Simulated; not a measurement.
A relaxed cell of ScAl2 is given with its symmetry left out. The cell was found from a structure generator's guess, not taken from experiment.

All numbers below come from DFT PBE, scalar-relativistic, plane waves, PAW. Cutoff 420 eV, Γ-centred mesh, Gaussian smearing, no spin polarisation.

```
Sc Al
1.0
     3.05934    0.00000    0.00000
    -1.52967    2.64947    0.00000
     0.00000    0.00000    7.13551
Sc Al
1 2
Direct
  0.00000 0.00000 0.00000
  0.33333 0.66667 0.65701
  0.66667 0.33333 0.34299
```

The zero of energy is the elements' standard structures at the same level; no fitted shifts are applied.

(1) What space group does it have?

(2) How far does it lie from the elements in energy?

(3) Is it a metal?

Answers

(1) P-3m1 (No. 164), with Sc and Al ordered on fcc sites. Conventional cell: a = 3.059 Å, c = 7.136 Å. Around Sc lie 6 Al at 3.02 Å and 6 Sc at 3.06 Å; Al has 3 Al at 2.85 Å, 3 Sc at 3.02 Å and 6 Al at 3.06 Å.

(2) −0.07 eV/atom. A negative formation energy is needed for stability but isn't enough: competing phases decide.

(3) Yes, bands cross the Fermi level on the 18×18×8 mesh.

The last run used an 18×18×8 mesh (in the run's order of axes) for its 3-atom cell and Gaussian smearing of 0.10 eV. A later test with randomly moved atoms led to a structure 108 meV/atom lower, so this end is a saddle point or a shallow minimum.

Wall times with 3 atoms in the input, where recorded: PBE single point (2 runs), 0.63 to 2.6 s each; PBE cell relaxation (2 runs), 11 to 21 s each. They ran on one thread of Intel Xeon 6975P-C (Granite Rapids). The times give a sense of scale, and aren't a controlled comparison. The hosts were shared with other jobs. The program was a development build.
